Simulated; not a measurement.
## Orderings of ScAl3N4 on the rock salt lattice

Computed with DFT PBE, scalar-relativistic, plane waves, PAW. All cells share a 420 eV cutoff and Γ-centred k meshes spaced at most about 0.3 Å⁻¹ (2π included). No spin polarisation.

These are static total energies at zero pressure. Each row is a relaxed arrangement of Sc and Al on shared sites of the rock salt type. The column n gives the unlike atoms among the 12 nearest shared sites, averaged over those sites; energies count from the lowest row.

| row | space group | source | atoms | n (of 12) | V (Å³/atom) | gap on mesh (eV) | ΔE (meV/atom) |
| --- | --- | --- | --- | --- | --- | --- | --- |
| 1 | P4/mmm (No. 123) | invented | 8 | 4.00 | 9.34 | 0.74 | 0.0 |
| 2 | Pm-3m (No. 221) | invented | 8 | 6.00 | 9.37 | 2.11 | ? |
| 3 | I4/mmm (No. 139) | invented | 8 | 6.00 | 9.34 | 1.96 | 16.3 |

The cell of row 2:

```xyz
8
Lattice="4.2160 0.0000 0.0000 0.0000 4.2160 0.0000 0.0000 0.0000 4.2160" Properties=species:S:1:pos:R:3 pbc="T T T"
Sc    0.0000    0.0000    0.0000
Al    2.1080    0.0000    2.1080
Al    2.1080    2.1080    0.0000
Al    0.0000    2.1080    2.1080
N     0.0000    2.1080    0.0000
N     2.1080    2.1080    2.1080
N     0.0000    0.0000    2.1080
N     2.1080    0.0000    0.0000
```

Problem. Estimate the missing energy, and say where the row ranks.

Solution. 55.5 meV/atom, above row 3, the highest. The count n alone doesn't order these rows. Rows 2 and 3 share n and still differ by 39.2 meV/atom, so farther pairs, strain or a change of electronic state count too. Row 2: Sc is surrounded by 6 N at 2.11 Å and 12 Al at 2.98 Å; Al has 6 N at 2.11 Å, 4 Sc at 2.98 Å and 8 Al at 2.98 Å; N on a site of symmetry 4/mmm has 2 Sc at 2.11 Å and 4 Al at 2.11 Å; N on a site of symmetry m-3m is surrounded by 6 Al at 2.11 Å.

Kohn–Sham gaps at this level usually fall short of measured ones. The lowest form computed is outside the table: P-4m2, 78 meV/atom below the lowest row. Only small cells were tried; in real samples the shared sites are often disordered. Some candidate types were left out of the draw beforehand, so a known form may be missing.

Run times: 5 of the runs behind this (PBE cell relaxation; inputs of 8 atoms) needed 3.6 to 17 s of wall time each (median 16 s), on one thread of Intel Xeon 6975P-C (Granite Rapids). Launch command: `dft run input.yaml --threads 1 --pin off --max-ram 2560MiB --backend cpu --events-out ev --progress --plain --runs-dir out`. The hosts were shared, so the times are rough. The program was a development build.
